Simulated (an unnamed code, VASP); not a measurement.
## One calculation of MgGe, two programs

```
Mg Ge
1.0
     0.00000    2.78547    2.78547
     2.78547    0.00000    2.78547
     2.78547    2.78547    0.00000
Mg Ge
1 1
Direct
  0.00000 0.00000 0.00000
  0.50000 0.50000 0.50000
```

Alike in both runs: task relaxation of cell and atoms; functional PBE; k mesh 6 × 6 × 6; occupations gaussian, width 0.1 eV; no spin polarisation.

|  | VASP | unnamed code |
| --- | --- | --- |
| version | VASP 6.6.1 | unnamed code |
| potentials or method | VASP PAW PBE potentials, release 64 (Mg, Ge_d) | scalar-relativistic, plane waves, PAW |
| plane-wave cutoff (eV) | 600 | 420 |
| valence electrons in the cell | 16 | 24 |

|  | VASP | unnamed code | unnamed code less VASP |
| --- | --- | --- | --- |
| gap on the k mesh at the Fermi level, each at its own relaxed structure (eV) | none | none | - |
| relaxed volume (Å³/atom) | 21.88 | 22.05 | +0.171 |
| relaxed cell length with the largest relative difference (Å) | 3.955 | 3.966 | +0.0103 |

A gap of «none» marks a metal or a gap that the smearing closes. The two sets of potentials don't hold the same shells in valence.

Time and hardware:

|  | VASP | unnamed code |
| --- | --- | --- |
| wall time | not given | 2.2 s |
| run on | 1 core | 1 thread |
| processor | Intel Xeon 6975P-C (Granite Rapids) | Intel Xeon 6975P-C (Granite Rapids) |
| launch command | `mpirun -np 1 vasp_std > vasp.out` | `dft run input.yaml --threads 1 --pin off --max-ram 2048MiB --backend cpu --events-out ev --progress --plain --runs-dir out` |

Each time is that of a single run on a shared host, so it is rough. The unnamed code's time covers its whole relaxation, of 3 steps. The unnamed code was a development build.
